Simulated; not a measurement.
**Hg chain started as a dimerised line: one chain at several levels of theory**

Wanted: the relaxed geometry and the open channels of the Hg chain started as a dimerised line, by several methods.

Method: DFT PBE, plane waves, PAW; relaxation of a chain's period, in the first sound run; inputs show where later runs differ.

## 1. Starting point

The cell holds 2 atoms: 2 Hg. Its edges and angles: a = 7.500 Å, b = 7.500 Å, c = 5.016 Å, α = 90.0°, β = 90.0°, γ = 90.0°. Vacuum lies along a and b. The structure's axis is c.

## 2. Relaxing the period, level PBE, cutoff 420 eV

Band widths follow the bond lengths, so the chain is relaxed first. The atoms and the third cell vector are free; the box across stays fixed as vacuum. Moments are seeded so that a magnetic state can form if it lies lower. A Fermi-Dirac smearing is set since the result may be a metal. The pressure printed is a third of the stress's trace over the whole box, vacuum included; only the stress along the axis is relaxed.

input.yaml reads:

```yaml
crystal:
  lattice:
    - [7.5, 0.0, 0.0]
    - [0.0, 7.5, 0.0]
    - [0.0, 0.0, 5.016]
  atoms:
    - { symbol: Hg, position: [0.5, 0.5, 0.0], spin: 0.5 }
    - { symbol: Hg, position: [0.5, 0.5, 0.45], spin: 0.5 }
magnetization:
  spin_polarized: true
kpoints:
  mp_grid: { grid: [1, 1, 16] }
scf:
  occupations: { method: fermi_dirac, width: 0.05 }
hamiltonian:
  xc: pbe
relax:
  cell: { fix: [a, b, alpha, beta, gamma] }
  max_steps: 60
```

On the command line:

```
$ dft run input.yaml --threads 4 --pin off --max-ram 8192MiB --backend cpu --events-out ev --progress --plain --runs-dir out
```

Numbers of over 12 decimals in the logs are rounded to 6 here.

What it wrote:

```text
Engine: dft, aarch64-unknown-linux-gnu
Pseudopotentials: kind: paw
Pseudopotential: Hg, paw, valence charge 20, recommended cutoff 420 eV (normal), Hg.paw
Functional definition: PBE
  parameter kappa = 0.804
  parameter beta = 0.066725
  exchange = pbe_x(kappa = kappa, mu = beta*pi^2/3)
  correlation = pbe_c(beta = beta)
Crystal: 2 atoms, lattice volume = 282.150 Å³
Basis set: ecut = 420 eV, 5545 PW (Γ), exchange–correlation on 108×108×72 points (8 copies of the dense FFT grid, shifted against one another)
Bands: 25, of which v1, the nominal top of the filled ones, is band 20 counted from 1 (19 counted from 0)
Symmetry: 16 space group operations
Space group: P4/mmm (ITA 123), of the structure as read, at distance tolerance 6.6e-5 Å
Magnetic group: BNS 123.339 (UNI 999), of the structure as read, at distance tolerance 6.6e-5 Å
k-points: 9 of 16
Non-local potential: Hg, projectors of the file, l = 0: 3, l = 1: 2, l = 2: 2, l = 3: 1
PAW form: soft (Blöchl's): semilocal exchange-correlation on the pseudo side does not see the compensation charge
PAW one-centre angular grid: Hg, 590 points (default); XC on 64 Gauss nodes
Initial density: superposition of atomic densities (neutral atoms: chi_scale 0, normalization atom)
Starting moments: Σ|m| = 1 μB on 2 of 2 sites
Initial wavefunctions: pseudopotential atomic-orbital guess
Functional: x = pbe(κ = 0.804, μ = 0.219515), c = pbe(β = 0.066725)
iter 1 solved again at ethr=6.52e-4 eV; its pass at ethr=3.10e-3 eV (dr2=2.61e-1 eV) is discarded
SCF iter   1: F=—  HF=-27624.535873 eV  |F-HF|=—  |Δ(HF+E_count)|=         —  Δρ=1.42e-2 (↑1.42e-2 ↓8.15e-3)  dr2=2.66e-1  dr2_m=2.81e-1  M=0.191 μB ∫|m|=0.191 μB  β_m=0.30  ethr=6.52e-4  ⟨swp⟩=1.0  Hψ=2721  notcnv=0
preconditioner: auto → LDOS  [metal: Δε(μ)=0.041 eV  Ē_g=9.362 eV  σ=0.050 eV  W_gap=0.20  n_scr=38 (ndim 8)  ℏωp=10.8 eV  f_vac=0.725  D(μ)=3.83/eV (n_scr^D=18)]
spin=Collinear: LDOS preconditioning applied to the charge; magnetization (m = ρ↑ − ρ↓) channel mixes plain (no charge-response kernel on spin).
SCF iter   2: F=—  HF=-27624.519469 eV  |F-HF|=—  |Δ(HF+E_count)|=   1.64e-2  Δρ=8.97e-3 (↑8.97e-3 ↓7.06e-3)  dr2=7.87e-2  dr2_m=1.46e-1  M=0.158 μB ∫|m|=0.158 μB  β_m=0.30  ethr=6.52e-4  ⟨swp⟩=2.5  Hψ=712  notcnv=0
SCF iter   3: F=—  HF=-27624.526430 eV  |F-HF|=—  |Δ(HF+E_count)|=   6.96e-3  Δρ=5.79e-3 (↑5.37e-3 ↓5.79e-3)  dr2=1.84e-2  dr2_m=7.53e-2  M=0.137 μB ∫|m|=0.137 μB  β_m=0.30  ethr=1.97e-4  ⟨swp⟩=2.5  Hψ=812  notcnv=0  defer=2
SCF iter   4: F=—  HF=-27624.536132 eV  |F-HF|=—  |Δ(HF+E_count)|=   9.70e-3  Δρ=3.89e-3 (↑3.85e-3 ↓3.89e-3)  dr2=1.10e-3  dr2_m=3.84e-2  M=0.134 μB ∫|m|=0.134 μB  β_m=0.30  ethr=4.59e-5  ⟨swp⟩=2.8  Hψ=851  notcnv=0  defer=4
SCF iter   5: F=—  HF=-27624.541278 eV  |F-HF|=—  |Δ(HF+E_count)|=   5.15e-3  Δρ=2.79e-3 (↑2.79e-3 ↓2.76e-3)  dr2=4.98e-4  dr2_m=1.98e-2  M=0.124 μB ∫|m|=0.124 μB  β_m=0.30  ethr=2.76e-6  ⟨swp⟩=2.1  Hψ=613  notcnv=0  defer=4
SCF iter   6: F=—  HF=-27624.544048 eV  |F-HF|=—  |Δ(HF+E_count)|=   2.77e-3  Δρ=2.00e-3 (↑2.00e-3 ↓1.98e-3)  dr2=5.37e-5  dr2_m=1.02e-2  M=0.115 μB ∫|m|=0.115 μB  β_m=0.30  ethr=1.24e-6  ⟨swp⟩=2.0  Hψ=745  notcnv=0  defer=4
SCF iter   7: F=—  HF=-27624.544988 eV  |F-HF|=—  |Δ(HF+E_count)|=   9.40e-4  Δρ=1.44e-3 (↑1.42e-3 ↓1.44e-3)  dr2=1.21e-5  dr2_m=5.28e-3  M=0.109 μB ∫|m|=0.109 μB  β_m=0.30  ethr=1.34e-7  ⟨swp⟩=2.0  Hψ=668  notcnv=0  defer=4
Mixer restart at iter 7: flushing history
spin-set hold released at iteration 7 (site moments contracting): the magnetisation degrees of freedom join the quasi-Newton model from the next iteration; the mixer history was flushed
SCF iter   8: F=—  HF=-27624.545579 eV  |F-HF|=—  |Δ(HF+E_count)|=   5.90e-4  Δρ=1.03e-3 (↑1.02e-3 ↓1.03e-3)  dr2=7.39e-6  dr2_m=2.73e-3  M=0.104 μB ∫|m|=0.104 μB  β_m=0.65  ethr=3.02e-8  ⟨swp⟩=2.0  Hψ=668  notcnv=0  defer=4
SCF iter   9: F=—  HF=-27624.546243 eV  |F-HF|=—  |Δ(HF+E_count)|=   6.64e-4  Δρ=4.11e-5 (↑3.66e-5 ↓4.11e-5)  dr2=2.42e-6  dr2_m=3.73e-6  M=0.084 μB ∫|m|=0.086 μB  β_m=0.82  ethr=1.85e-8  ⟨swp⟩=3.0  Hψ=909  notcnv=0  defer=4
SCF iter  10: F=—  HF=-27624.546187 eV  |F-HF|=—  |Δ(HF+E_count)|=   5.57e-5  Δρ=3.63e-5 (↑3.01e-5 ↓3.63e-5)  dr2=7.81e-7  dr2_m=2.74e-6  M=0.076 μB ∫|m|=0.079 μB  β_m=0.91  ethr=6.06e-9  ⟨swp⟩=2.4  Hψ=710  notcnv=0  defer=4
SCF iter  11: F=—  HF=-27624.546206 eV  |F-HF|=—  |Δ(HF+E_count)|=   1.85e-5  Δρ=2.99e-5 (↑2.89e-5 ↓2.99e-5)  dr2=1.09e-6  dr2_m=2.11e-6  M=0.068 μB ∫|m|=0.071 μB  β_m=0.96  ethr=1.95e-9  ⟨swp⟩=2.8  Hψ=880  notcnv=0  defer=4
SCF iter  12: F=—  HF=-27624.546263 eV  |F-HF|=—  |Δ(HF+E_count)|=   5.76e-5  Δρ=1.34e-5 (↑1.31e-5 ↓1.34e-5)  dr2=8.84e-7  dr2_m=3.59e-7  M=0.032 μB ∫|m|=0.033 μB  β_m=0.98  ethr=1.95e-9  ⟨swp⟩=3.4  Hψ=1037  notcnv=0  defer=4
SCF iter  13: F=—  HF=-27624.546271 eV  |F-HF|=—  |Δ(HF+E_count)|=   7.38e-6  Δρ=1.04e-5 (↑1.04e-5 ↓8.69e-6)  dr2=5.13e-7  dr2_m=1.76e-7  M=0.023 μB ∫|m|=0.023 μB  β_m=0.95  ethr=1.95e-9  ⟨swp⟩=3.4  Hψ=945  notcnv=0  defer=4
SCF iter  14: F=—  HF=-27624.546278 eV  |F-HF|=—  |Δ(HF+E_count)|=   6.96e-6  Δρ=4.32e-6 (↑4.32e-6 ↓3.97e-6)  dr2=2.07e-7  dr2_m=1.53e-8  M=0.006 μB ∫|m|=0.007 μB  β_m=0.88  ethr=1.28e-9  ⟨swp⟩=3.1  Hψ=996  notcnv=0  defer=4
SCF iter  15: F=—  HF=-27624.546278 eV  |F-HF|=—  |Δ(HF+E_count)|=   5.43e-7  Δρ=1.57e-6 (↑1.57e-6 ↓5.98e-7)  dr2=3.48e-8  dr2_m=1.05e-9  M=0.001 μB ∫|m|=0.001 μB  β_m=0.90  ethr=2.50e-10  ⟨swp⟩=5.0  Hψ=1537  notcnv=0
SCF iter  16: F=—  HF=-27624.546278 eV  |F-HF|=—  |Δ(HF+E_count)|=   1.91e-9  Δρ=5.29e-7 (↑3.36e-7 ↓5.29e-7)  dr2=1.25e-9  dr2_m=2.36e-10  M=-0.001 μB ∫|m|=0.001 μB  β_m=0.87  ethr=8.70e-11  ⟨swp⟩=4.3  Hψ=1407  notcnv=0
SCF iter  17: F=-27624.546278 eV  HF=-27624.546278 eV  |F-HF|=1.67e-10  |Δ(HF+E_count)|=   4.15e-9  Δρ=1.73e-7 (↑9.30e-8 ↓1.73e-7)  dr2=1.36e-10  dr2_m=3.18e-11  M=-0.000 μB ∫|m|=0.000 μB  ethr=3.14e-12  ⟨swp⟩=3.0  Hψ=1102  notcnv=0
WARN: the starting moments were not kept: the SCF closed with an absolute magnetisation of 2.6e-4 μB, where they sum to 1 μB in size (2 sites). That is at most 0.1 of that sum. Measured as dr2_m measures the in/out step, that magnetisation stands 1.8e-9 eV from none, at or under the dr2_threshold of 1.0e-7 eV: it is no larger than a step whose dr2_m would equal this threshold. The system may hold no moment; this SCF  [...]
SCF 1 converged in 17 iterations: F = -27624.546278 eV  dr2 = 1.36e-10
  greatest PAW one-centre occupation: 1.000 electrons in one spin orbital (limit 2), on the Hg atom at site 1 (counted from 0), in its partial waves of l = 0
[...]
SCF iter   1: F=—  HF=-27626.646331 eV  |F-HF|=—  |Δ(HF+E_count)|=         —  Δρ=1.70e-4 (↑1.70e-4 ↓1.70e-4)  dr2=1.45e-5  dr2_m=6.65e-14  M=0.000 μB ∫|m|=0.000 μB  β_m=0.30  ethr=1.52e-7  ⟨swp⟩=3.2  Hψ=3222  notcnv=0
preconditioner: auto → Resta (q_TF=auto, 1.868 Å⁻¹)  ε∞=2.2  [insulator: Δε(μ)=2.963 eV  Ē_g=8.571 eV  σ=0.050 eV  W_gap=1.00  n_scr=32 (ndim 8)  ℏωp=9.2 eV  f_vac=0.732  D(μ)=0.00/eV (n_scr^D=0)  ε∞_Penn≈2.2  vacuum switching on, ρ_ref=5.3e-3 e/Å³]
spin=Collinear: Resta preconditioning applied to the charge; magnetization (m = ρ↑ − ρ↓) channel mixes plain (no charge-response kernel on spin).
SCF iter   2: F=—  HF=-27626.654224 eV  |F-HF|=—  |Δ(HF+E_count)|=   7.89e-3  Δρ=1.19e-4 (↑1.19e-4 ↓1.19e-4)  dr2=6.55e-6  dr2_m=3.54e-14  M=0.000 μB ∫|m|=0.000 μB  β_m=0.59  ethr=3.64e-8  ⟨swp⟩=2.0  Hψ=734  notcnv=0
SCF iter   3: F=—  HF=-27626.662532 eV  |F-HF|=—  |Δ(HF+E_count)|=   8.31e-3  Δρ=1.34e-5 (↑1.34e-5 ↓1.34e-5)  dr2=4.11e-7  dr2_m=1.76e-14  M=0.000 μB ∫|m|=0.000 μB  β_m=0.58  ethr=1.64e-8  ⟨swp⟩=2.8  Hψ=766  notcnv=0
SCF iter   4: F=—  HF=-27626.662508 eV  |F-HF|=—  |Δ(HF+E_count)|=   2.42e-5  Δρ=3.16e-6 (↑3.16e-6 ↓3.16e-6)  dr2=1.06e-7  dr2_m=1.42e-14  M=0.000 μB ∫|m|=0.000 μB  β_m=0.79  ethr=1.03e-9  ⟨swp⟩=3.0  Hψ=770  notcnv=0
SCF iter   5: F=—  HF=-27626.662526 eV  |F-HF|=—  |Δ(HF+E_count)|=   1.87e-5  Δρ=7.18e-7 (↑7.18e-7 ↓7.15e-7)  dr2=1.01e-8  dr2_m=2.76e-14  M=0.000 μB ∫|m|=0.000 μB  β_m=0.71  ethr=2.64e-10  ⟨swp⟩=2.6  Hψ=678  notcnv=0
SCF iter   6: F=—  HF=-27626.662526 eV  |F-HF|=—  |Δ(HF+E_count)|=   9.72e-8  Δρ=3.21e-7 (↑3.21e-7 ↓3.20e-7)  dr2=2.20e-9  dr2_m=5.77e-15  M=0.000 μB ∫|m|=0.000 μB  β_m=0.86  ethr=2.53e-11  ⟨swp⟩=2.2  Hψ=624  notcnv=0
SCF iter   7: F=—  HF=-27626.662526 eV  |F-HF|=—  |Δ(HF+E_count)|=   5.65e-9  Δρ=2.24e-8 (↑2.20e-8 ↓2.24e-8)  dr2=7.60e-12  dr2_m=6.52e-15  M=0.000 μB ∫|m|=0.000 μB  β_m=0.93  ethr=5.50e-12  ⟨swp⟩=2.0  Hψ=666  notcnv=0
SCF iter   8: F=—  HF=-27626.662660 eV  |F-HF|=—  |Δ(HF+E_count)|=   1.34e-4  Δρ=5.06e-7 (↑5.06e-7 ↓5.06e-7)  dr2=4.73e-9  dr2_m=2.01e-17  M=0.000 μB ∫|m|=0.000 μB  β_m=0.93  ethr=1.00e-12  ⟨swp⟩=4.0  Hψ=1084  notcnv=0
SCF iter   9: F=—  HF=-27626.662660 eV  |F-HF|=—  |Δ(HF+E_count)|=    0.00e0  Δρ=5.08e-7 (↑5.08e-7 ↓5.08e-7)  dr2=4.78e-9  dr2_m=6.10e-16  M=0.000 μB ∫|m|=0.000 μB  β_m=0.78  ethr=1.00e-12  ⟨swp⟩=1.0  Hψ=450  notcnv=0
SCF iter  10: F=—  HF=-27626.662660 eV  |F-HF|=—  |Δ(HF+E_count)|=    0.00e0  Δρ=4.94e-7 (↑4.94e-7 ↓4.94e-7)  dr2=4.48e-9  dr2_m=3.40e-15  M=0.000 μB ∫|m|=0.000 μB  β_m=0.73  ethr=1.00e-12  ⟨swp⟩=1.0  Hψ=450  notcnv=0
SCF iter  11: F=—  HF=-27626.662660 eV  |F-HF|=—  |Δ(HF+E_count)|=    0.00e0  Δρ=4.91e-7 (↑4.91e-7 ↓4.91e-7)  dr2=4.42e-9  dr2_m=4.16e-15  M=0.000 μB ∫|m|=0.000 μB  β_m=0.67  ethr=1.00e-12  ⟨swp⟩=1.0  Hψ=450  notcnv=0
SCF iter  12: F=—  HF=-27626.662660 eV  |F-HF|=—  |Δ(HF+E_count)|=  2.18e-11  Δρ=4.95e-7 (↑4.95e-7 ↓4.95e-7)  dr2=4.49e-9  dr2_m=3.18e-15  M=0.000 μB ∫|m|=0.000 μB  β_m=0.63  ethr=1.00e-12  ⟨swp⟩=1.0  Hψ=450  notcnv=0
SCF iter  13: F=—  HF=-27626.662660 eV  |F-HF|=—  |Δ(HF+E_count)|=    0.00e0  Δρ=4.91e-7 (↑4.90e-7 ↓4.91e-7)  dr2=4.40e-9  dr2_m=2.64e-14  M=0.000 μB ∫|m|=0.000 μB  β_m=0.40  ethr=1.00e-12  ⟨swp⟩=1.0  Hψ=450  notcnv=0
SCF iter  14: F=—  HF=-27626.662660 eV  |F-HF|=—  |Δ(HF+E_count)|=  2.55e-11  Δρ=5.04e-7 (↑5.04e-7 ↓5.04e-7)  dr2=4.65e-9  dr2_m=2.51e-15  M=0.000 μB ∫|m|=0.000 μB  β_m=0.25  ethr=1.00e-12  ⟨swp⟩=1.0  Hψ=450  notcnv=0
SCF iter  15: F=—  HF=-27626.662660 eV  |F-HF|=—  |Δ(HF+E_count)|=  1.27e-10  Δρ=4.63e-7 (↑4.63e-7 ↓4.63e-7)  dr2=3.83e-9  dr2_m=3.01e-14  M=0.000 μB ∫|m|=0.000 μB  β_m=0.19  ethr=1.00e-12  ⟨swp⟩=3.0  Hψ=666  notcnv=0
SCF iter  16: F=—  HF=-27626.662660 eV  |F-HF|=—  |Δ(HF+E_count)|=   3.57e-8  Δρ=3.82e-7 (↑3.80e-7 ↓3.82e-7)  dr2=6.51e-10  dr2_m=1.44e-11  M=0.000 μB ∫|m|=0.000 μB  β_m=0.59  ethr=1.00e-12  ⟨swp⟩=3.0  Hψ=830  notcnv=0
SCF iter  17: F=—  HF=-27626.662660 eV  |F-HF|=—  |Δ(HF+E_count)|=   2.76e-8  Δρ=1.52e-7 (↑1.51e-7 ↓1.52e-7)  dr2=1.13e-10  dr2_m=3.90e-12  M=0.000 μB ∫|m|=0.000 μB  β_m=0.80  ethr=1.00e-12  ⟨swp⟩=2.0  Hψ=810  notcnv=0
SCF iter  18: F=-27626.662660 eV  HF=-27626.662660 eV  |F-HF|=6.18e-11  |Δ(HF+E_count)|=   1.07e-8  Δρ=1.77e-8 (↑1.77e-8 ↓1.77e-8)  dr2=3.68e-12  dr2_m=4.28e-14  M=0.000 μB ∫|m|=0.000 μB  ethr=1.00e-12  ⟨swp⟩=4.0  Hψ=2028  notcnv=0
the starting moments were not kept: the SCF closed with an absolute magnetisation of 4.0e-8 μB, where they sum to 1 μB in size (2 sites). That is at most 0.1 of that sum. Measured as dr2_m measures the in/out step, that magnetisation stands 1.3e-16 eV from none, at or under the dr2_threshold of 2.0e-11 eV: it is no larger than a step whose dr2_m would equal this threshold.
SCF 14 converged in 18 iterations: F = -27626.662660 eV  dr2 = 3.68e-12
relax step  14: F+E_penalty+E_count = -27626.66266030 eV  Δ(F+E_penalty+E_count) = -3.263e-3 eV  max|allowed force component| = 1.786e-4 eV/Å  Δτ_max = 0.0000 Å  P = -0.045 GPa  Ω = 388.297 Å³  fix = [a, b, alpha, beta, gamma]  reactions: a -0.090, b -0.090 GPa  stress off target by 4.51e-2 GPa on what of the cell is left free  SCF on the basis re-selected at this cell (its energy is not comparable with the rows above)  (18 SCF iters)
basis re-selected at this cell: Δ(F+E_penalty+E_count) = -3.263e-3 eV, ΔP = +0.016 GPa vs the last step (what re-selecting the basis moved, of the pressure what is left beyond the Pulay correction that the steps carried, after the strain that the cell walked since its last selection, with what the two solves' SCF thresholds leave and, on support functions, any second-order correction that the steps lacked; it is no measure of the basis error at this ecutwfc). The dense FFT grid was sized anew with the basis: this SCF ran on 54×54×48 points, the steps before it on 54×54×45, so part of this shift can come from that change (see relax.cell in the input reference). [rest of the remark cut]
SCF converged after 18 iterations
Magnetization: 0.0000 μB (20.0000 up, 20.0000 down)
Absolute magnetization: 0.0000 μB (∫|ρ↑−ρ↓|, with the PAW one-centre terms)
Spin contamination: 0.0000 ħ² per cell (⟨S²⟩ above its minimum at these occupations)
Per-site moments (μB) at R_I (Å): [(6.878758762812243e-10, 1.423624), (6.878758646739638e-10, 1.423624)]
Free energy (F): -27626.662660 eV
Harris-Foulkes:  -27626.662660 eV  (|F-HF|=6.18e-11)
Internal energy: -27626.662660 eV  (E = F + TS)
E sigma→0 (E₀):  -27626.662660 eV
Fermi energy:    -1.648552 eV
--- Per-component energies (eV) ---
  E_band       = -1406.027474
  E_kinetic    = 1210.783498
  E_local      = -11612.515841  (includes V_loc(G=0)·N_el)
  E_nonlocal   = 146.225593
  E_hartree    = 5132.080248
  E_xc         = -439.454565
  E_vxc        = -522.027428  (∫ρ·V_xc dr)
  E_paw        = -19893.111308  (= ΣΔE_a)
  E_vpaw       = -892.655721  (= ΣTr[D̂ρ^β])
  E_aug_tail   = 0.001856  (compensation charges beyond the density's cutoff)
  E_ewald      = -2170.672141
  E_smearing   = -0.000000  (= −TS)
  E_closure    = 0.000000  (closes the sum)
  Σ components = -27626.662660   (vs F -27626.662660, Δ=0.00e0)
--- Forces (eV/Å), atoms counted from 1 ---
  atom   1  Hg     0.00000000     0.00000000     0.00017860
  atom   2  Hg     0.00000000    -0.00000000    -0.00017860
  max |Σ_I F_I| component: 2.71e-20 eV/Å
--- Stress (GPa, compression-positive) ---
       -0.089843       0.000000       0.000000
        0.000000      -0.089843       0.000000
        0.000000       0.000000       0.045150
  P = ⅓ Tr σ = -0.0448 GPa (-0.448 kbar)
--- Relaxed structure (12 steps of the walk, 12 accepted, 2 SCFs on fresh bases) ---
  F+E_penalty+E_count = -27626.66266030 eV   max|allowed force component| = 1.786e-4 eV/Å   (the final SCF, on the basis selected at the relaxed cell)
  cell:  # Å, volume = 388.2966 Å³
    - [7.5, 0.0, 0.0]
    - [0.0, 7.5, 0.0]
    - [0.0, 0.0, 6.903051]
  atoms:
    - { symbol: Hg, position: [0.5, 0.5, -0.025023] }
    - { symbol: Hg, position: [0.5, 0.5, 0.475023] }
```

Run time: 26 s. Hardware: 4 threads of Arm Neoverse V2, shared host; peak memory 0.67 GiB; 99 s of CPU time.

Step by step:

```
step  energy less that of the first step (eV)  largest force component (eV/Å)  pressure (GPa)  volume (Å³)
   1                                   0.0000                          8.2344            3.86       282.15
   2                                  -1.2460                          2.6076            1.49       296.09
   3                                  -1.5035                          0.8931            0.96       301.00
   4                                  -1.7680                          0.3416            0.73       315.11
   5                                  -1.9209                          0.1266            0.32       328.78
   6                                  -1.9779                          0.0370           -0.04       342.23
   7                                  -1.9790                          0.0010           -0.10       344.51
  8*                                  -2.0359                          0.0011            0.18       344.51
   9                                  -2.0647                          0.0000            0.11       352.09
  10                                  -2.0966                          0.0019            0.03       365.85
  11                                  -2.1101                          0.0008           -0.02       378.18
  12                                  -2.1128                          0.0004           -0.05       384.69
  13                                  -2.1131                          0.0002           -0.06       388.30
 14*                                  -2.1164                          0.0002           -0.04       388.30
```

Relaxation steps marked * repeat the geometry before them on a plane-wave basis chosen anew for their cell, so energy and pressure can jump there.

Forces are held to the 16 operations that the run works with; a distortion that breaks them can't arise in this run.

```
cell as run  before  after   change
      c (Å)   5.016  6.903  +37.6 %
```

The atoms that moved most (Å, along periodic axes as changes of fractional coordinates times the final cell, across vacuum about the mean position):

```
atom     dx     dy      dz  length
 Hg1  0.000  0.000  -0.173   0.173
 Hg2  0.000  0.000   0.173   0.173
```

The relaxed structure:

```xyz
2
Lattice="7.5000 0.0000 0.0000 0.0000 7.5000 0.0000 0.0000 0.0000 6.9031" Properties=species:S:1:pos:R:3
Hg    3.7500    3.7500   -0.1727
Hg    3.7500    3.7500    3.2791
```

This step gave:

```
cell length along the wire : 6.903 Å
```

The cell's length comes to 6.903 Å with no moment. The two atoms stand evenly on a line, so the true period is half of it. That is +38 % against the start, more than a small adjustment.

[end of part 1 of 4]

[Logs are printed without paths, hosts, clocks, repeated set-up lines and the standing remarks that a program may print on its own settings, such as how far it seeks lower states.]

[Hosts, paths, dates, database ids (printed as entryN), source tags and the programs' standing remarks are cut or masked in the printed files.]
